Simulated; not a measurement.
**One slab under several functionals: bcc W (111), 5 layers**

All-electron LAPW, scalar-relativistic, no spin–orbit coupling; no spin polarisation. Each functional has its own bulk lattice constant and relaxed 1×1 slab, with 16 to 20 Å of vacuum and a dipole correction.

```
functional  area (Å²)  γ (J/m²)  Φ (eV)  Δd12 (%)
       LDA      17.02      3.94       ?     -22.1
       PBE      17.55      3.50       –     -22.1
    r²SCAN      17.39      3.76       ?     -22.2
```

Q: Give the missing entry: row "LDA", column "Φ (eV)".

A: 4.19.

Q: What belongs in the row "r²SCAN", column "Φ (eV)"?

A: 3.95.

Run times: 9 timed runs behind this needed 26 s to 6.6 min of wall time each (median 1.9 min), on 2 threads of AMD EPYC 9R45 (Zen 5) or Intel Xeon 6975P-C (Granite Rapids). Shared hosts; development build.
